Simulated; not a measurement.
Structure optimisation: titanium, diamond

Method: DFT, LDA (PW92), plane waves (420 eV) with PAW, scalar-relativistic. The PAW files were generated under PBE, with cores re-solved for the functional.

k-point mesh 10×10×10, Fermi-Dirac smearing 0.1 eV, no spin polarisation. Cell and atoms relax.

Starting structure:

```yaml
crystal:
  lattice:
    - [0.0, 2.8780170575, 2.8780170575]
    - [2.8780170575, 0.0, 2.8780170575]
    - [2.8780170575, 2.8780170575, 0.0]
  atoms:
    - { symbol: Ti, position: [0.125, 0.125, 0.125] }
    - { symbol: Ti, position: [0.875, 0.875, 0.875] }
hamiltonian:
  xc: lda
  pseudopotentials:
    kind: paw
    paw:
      Ti: "pseudopotentials/Ti.paw"
basis:
  ecutwfc: 420
  fft_grid_basis: typed
kpoints:
  mp_grid: { grid: [10, 10, 10], shift: [0, 0, 0] }
magnetization:
  spin_polarized: false
scf:
  occupations: { method: fermi_dirac, width: 0.1 }
relax:
  max_steps: 60
  f_tol: 0.01
  cell: {}
output:
  write_density: true
  write_potential: true
  elf: true
  volumetric_format: npy
```

Task: The pressure at the start is -5.9 GPa. By how much does the volume change?

Result: From 23.84 to 19.26 Å³ per atom, -19.2 %. The final cell has a = 5.361 Å.

Task: How much energy does the relaxation gain?

Result: 94.6 meV per atom.

Path of the relaxation (the plane waves are chosen anew near the end, which can shift the energy a little):

```
step  E − E(final) (meV/atom)  V (Å³/atom)  P (GPa)  max force (eV/Å)
   0                    94.63       23.839    -5.89             0.000
   1                    35.00       21.925    -3.91             0.000
   2                     0.12       18.941     0.63             0.000
   3                    -0.42       19.305    -0.09             0.000
   4                    -0.44       19.258     0.00             0.000
   5                     0.00       19.258    -0.01             0.000
```

Time and hardware: the run behind this (2 atoms in its input) needed 5.8 s of wall time on 2 threads of Arm Neoverse V1. The host was shared with other jobs. The program was a development build.
